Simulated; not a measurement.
The elements of this relaxed trial crystal are hidden behind letters.

```
lattice vectors (Å)
   4.1356    0.0000    0.0000
   0.0000    4.1356    0.0000
   0.0000    0.0000    4.1356
fractional positions
X 0.5000 0.5000 0.5000
Z 0.0000 0.0000 0.5000
Z 0.5000 0.0000 0.0000
Z 0.0000 0.5000 0.0000
Q 0.5000 0.5000 0.0000
Q 0.0000 0.5000 0.5000
Q 0.5000 0.0000 0.5000
Q 0.0000 0.0000 0.0000
```

These are results of DFT PBE, scalar-relativistic, plane waves, PAW, not measurements. Plane waves to 420 eV, a 10×10×10 mesh through Γ for the 8-atom cell and 0.10 eV Gaussian smearing; collinear spin.

- Space group: Pm-3m (No. 221)
- Conventional cell: a = 4.136 Å
- Volume per atom: 8.84 Å³
- Density: 4.34 g/cm³
- Energy over the elements: −1.18 eV/atom
- Gap on the 10×10×10 mesh of the 8-atom cell: 0 eV (a metal)
- Net moment per atom: 0.00 μB

Energies are uncorrected and count from the elements' standard states at the same level.

Question: X is a d-block element of period 4, Z is a p-block element of period 3 and Q is a p-block element of period 2. Which elements are they?

Answer: X = Ti, Z = Al, Q = N, so the formula is TiAl3N4. Density times volume gives a mean mass of 4.34 × 8.84/1.6605 = 23.1 u per atom, and this set has 23.1 u. Ti is surrounded by 6 N at 2.07 Å and 12 Al at 2.92 Å; around Al lie 6 N at 2.07 Å, 4 Ti at 2.92 Å and 8 Al at 2.92 Å; N on a site of symmetry 4/mmm has 2 Ti at 2.07 Å and 4 Al at 2.07 Å; 1 more site not described. Other sets within the hints have nearly the same mass, so mass alone doesn't settle it; this one was computed.

A structure relaxed within its symmetry needn't be a true minimum. Another cell of TiAl3N4 relaxed alike but without spin, in P4/mmm, lies 59 meV/atom lower, so this cell isn't the stable form at this level.

Wall times with 8 atoms in the input, where recorded: PBE single point, 2.4 s; PBE cell relaxation (3 runs), 9.5 to 35 s each. They ran on one thread of AMD EPYC 9R45 (Zen 5). Launch command: `dft run input.yaml --threads 1 --pin off --max-ram 2560MiB --backend cpu --events-out ev --progress --plain --runs-dir out`. This isn't a like-for-like benchmark. The hosts were shared, and the program was a development build.
